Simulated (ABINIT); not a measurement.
Crystal: AlCl.

```
CELL_PARAMETERS angstrom
3.97988 0.00000 0.00000
-1.98994 3.44668 0.00000
0.00000 0.00000 6.52858
ATOMIC_POSITIONS crystal
Al 0.33333 0.66667 0.00000
Al 0.66667 0.33333 0.50000
Cl 0.33333 0.66667 0.38500
Cl 0.66667 0.33333 0.88500
```

The cell was built by a generator and needn't be a form met in nature.

Base run:

| Quantity | Value |
| --- | --- |
| Program | ABINIT 10.8.3 (patched build) |
| Functional | PBEsol |
| Potentials or basis | PseudoDojo NC SR PBEsol v0.4.1 standard |
| Cutoff | 680 eV |
| k mesh | 6 × 6 × 3 |
| Occupations | fermi-dirac, width 0.05 eV |
| Spin | no spin polarisation |

Its results: band gap on the k mesh 0.06 eV, direct; pressure 15.8 GPa; largest force 0.236 eV/Å.

**Question.** The run is repeated on the same cell with these changes: functional from PBEsol to LDA; potentials or basis from PseudoDojo NC SR PBEsol v0.4.1 standard to PseudoDojo NC SR LDA v0.4.1 standard; cutoff from 680 eV to 762 eV. What comes out?

**Answer.** Band gap on the k mesh 0.12 eV, direct; pressure 14.8 GPa; largest force 0.210 eV/Å.

Caveats: an odd mesh through Γ misses points on the zone boundary, where band edges often lie; the cutoff is short for stress, so the pressure is rough (some runs); so large a pressure means that the cell lies far from this level's equilibrium, or that cutoff or potentials fall short (some runs).

Wall times with 4 atoms in the input: LDA single point, 17 s on one thread of Intel Xeon 6975P-C (Granite Rapids); PBEsol single point, 25 s on one thread of Arm Neoverse V1. Launch command: `abinit run.abi > log 2>&1`. The times give a sense of scale, and aren't a controlled comparison. The hosts were shared, so the times are rough.
